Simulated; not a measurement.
O started in the widest void in β-Si3N4, 43 atoms, charge 0 (first site at 0.068, 0.075, 0.448 in fractions of the cell)

All numbers come from an electronic-structure code (PAW, plane waves, no spin–orbit coupling) at the single k point (¼, ¼, ¼) without its symmetry partners. The atoms were relaxed with PBEsol in a fixed cell; other functionals are single points on those atoms unless said otherwise. The valence top and gap of the host come from its small cell on a dense mesh, with the band extrema sought between the mesh points, lined up by the mean potential, PBEsol gap 4.19 eV, HSE06 gap 5.76 eV, r²SCAN gap 4.98 eV.

Cell: a = 7.625 Å, b = 7.625 Å, c = 8.731 Å, α = 90.00°, β = 90.00°, γ = 120.00°.

Nearest atoms after relaxation, from the placed atom (for vacancies from the middle of the vacant sites): N at 1.50 Å, Si at 1.82 Å, N at 2.54 Å, N at 2.54 Å, Si at 2.54 Å, Si at 2.54 Å, N at 2.81 Å, N at 2.82 Å.

Chemical potentials μ are those of reference phases of the elements at zero temperature by the same functional (the usual solids, diamond for C, grey Sn, and the molecules H2, N2, O2, F2, Cl2, Br2 and S8).

| functional | E(defect) − E(host) − Σ nμ + q·E_VBM (eV) | monopole (eV) | alignment (eV) | formation energy at E_F = VBM (eV) | moment (μB) | wall time, shared host |
| --- | --- | --- | --- | --- | --- | --- |
| PBEsol | 1.46 | 0.00 | 0.00 | 1.46 | 0 (no spin) | 28 s on NVIDIA H100 (relaxation) |
| HSE06 | 1.84 | 0.00 | 0.00 | 1.84 | 0 (no spin) | 21 s on NVIDIA H100 |
| r²SCAN | 1.72 | 0.00 | 0.00 | 1.72 | 0 (no spin) | 8.5 s on NVIDIA H100 |

HSE06 one-electron levels near the gap (the ten most localised at most), from the host's valence top:

| level (eV) | spin | filling | atoms sharing it | element of the atom with most weight |
| --- | --- | --- | --- | --- |
| -0.29 | both | 2.00 | 10.8 | N |
| 5.88 | both | 0.00 | 9.4 | O |

r²SCAN one-electron levels near the gap (the ten most localised at most), from the host's valence top:

```tsv
level (eV)	spin	filling	atoms sharing it	element of the atom with most weight
-0.24	both	2.00	12.5	N
4.76	both	0.00	5.2	O
```

All elements are taken at their own reference at once; growth conditions shift these energies, within the limits that competing phases set.

One k point and a cell of this size can leave errors of several tenths of an eV in such numbers.

The oxygen does not remain a free atom in the void but binds to a lattice nitrogen at 1.50 Å, close to a N–O single bond. The silicon contact at 1.82 Å is long for Si–O and points to a weak or bridging interaction. The nitrogen lone pair probably supplies much of the new bond, as in an amine oxide, letting oxygen complete its octet without removing a host atom.

All three functionals give a positive formation energy, so taking up oxygen from O2 in this form costs energy: a N–O bond is weak and repays little of the cost of splitting the molecule. This does not conflict with the known oxidation of silicon nitride, where oxygen replaces nitrogen and gains strong Si–O bonds. Neither set of levels establishes a deep trap, since every listed state lies outside the gap or close to its edge. Whether another interstitial geometry or a triplet state lies lower remains open.
